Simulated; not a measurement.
Computed with an electronic-structure code, DFT PBE, scalar-relativistic, plane waves, PAW. Settings: cutoff 420 eV, Γ-centred meshes spaced at most about 0.3 Å⁻¹, and about 0.25 Å⁻¹ or finer for metals (2π included), Gaussian smearing. No spin polarisation.

These are static total energies at zero pressure.

Two forms of SiGe4Pt were relaxed alike.

A. Space group I4/mmm (No. 139), tetragonal, a = 7.856 Å, c = 4.497 Å. Si is surrounded by 2 Pt at 2.25 Å; Ge is surrounded by 1 Pt at 2.60 Å, 1 Ge at 2.66 Å and 4 Ge at 2.93 Å; Pt has 2 Si at 2.25 Å and 4 Ge at 2.60 Å.

B. Space group I4/mmm (No. 139), tetragonal, a = 3.888 Å, c = 14.880 Å. Si has 4 Pt at 2.75 Å and 8 Ge at 2.89 Å; around Ge lie 4 Ge at 2.75 Å, 2 Pt at 2.89 Å, 2 Si at 2.89 Å and 1 Ge at 3.15 Å; Pt has 4 Si at 2.75 Å and 8 Ge at 2.89 Å.

Problem. Which form is favoured at zero pressure, and by what margin per atom?

Solution. B is lower, by 123 meV/atom. A has space group I4/mmm (No. 139), 23.1 Å³/atom and no gap on its mesh; B has space group I4/mmm (No. 139), 18.7 Å³/atom and no gap. Counting Ge or Si atoms around Pt (for each partner element, those within 1.25 times its shortest distance or 1.15 times the sum of covalent radii, where it is the nearest in units of that sum or under 1.3), A has Pt 6 and B has Pt 12. Even the lower one lies +0.19 eV/atom against the reference forms of the elements (uncorrected), so neither is stable at this level. Both come from invented guesses. The lowest form computed isn't among them: it has space group I422 (No. 97), 18.1 Å³/atom and lies 64 meV/atom below the best shown.

No dispersion correction is applied, so the spacing and binding between layers, chains or molecules are poorly described (I4/mmm at 18.7 Å³/atom), and this can change margins and order among such cells. Spin–orbit coupling, which can matter for Pt, is left out. Cells relaxed within their symmetry can be saddle points. Some structure types and database cells were kept out of the candidates from the start, so a known form may be missing.
